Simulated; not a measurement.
**What DFT gives for RhO2**

```
Rh O
1.0
     4.55813    0.00000    0.00000
     0.00000    4.55813    0.00000
     0.00000    0.00000    2.99629
Rh O
2 4
Direct
  0.00000 0.00000 0.00000
  0.50000 0.50000 0.50000
  0.30400 0.30400 0.00000
  0.69600 0.69600 0.00000
  0.80400 0.19600 0.50000
  0.19600 0.80400 0.50000
```

Single point with r2SCAN, collinear spin. Cutoff 500 eV, PAW datasets, 5×5×8 Γ-centred k mesh, fermi-dirac filling (width 0.0406 eV).

Magnetic state (reached from a saved solution, and it need not be the lowest): Rh1 down, Rh2 down.

Is it stable against the elements?

-0.94 eV an atom against the elements' usual phases (free molecules for gases, crystals otherwise, with no correction for O₂ or N₂), so it is bound against them; other compounds may still compete. Relaxing would lower it.

Which atom feels the largest force, and which way?

The largest is on O6 (and as large on other atoms): 0.13 eV/Å, components (0.09, -0.09, 0.00). It makes 0° with the line to a nearest neighbour, Rh2 at 1.96 Å, pointing towards it.

Which element gives electrons and which takes them?

Bader charges in e: Rh +1.71, O -0.85. In the mean Rh gives up most and O takes most.

Describe some of the short contacts.

Rh–O at 1.96 Å: least valence density 0.85 e/Å³ and ELF 0.23 there. These are pseudo-fields; inside the PAW spheres they differ from the all-electron ones.

What does the stress say?

The pressure is 2.5 GPa (compression positive), so with the atoms held at these fractions the cell would first expand. The principal stresses -2.0, -2.0, 11.6 GPa differ, so its shape would change too.

Metal or insulator?

It is a metal, with about 2.7 states/eV a cell as the mean within 0.25 eV of the Fermi level, mostly Rh d (49 %) and O p (49 %).

Give the spin moments.

Rh1 -0.38, Rh2 -0.38 μB of spin moment in Bader basins; net size 1.39 μB a cell.

Origin: a known structure type with other elements, at an estimated volume, so it need not be a known compound.

Time and hardware: the run behind this (6 atoms in its input) took 97 s on one thread (processor not recorded). The program was a development build.
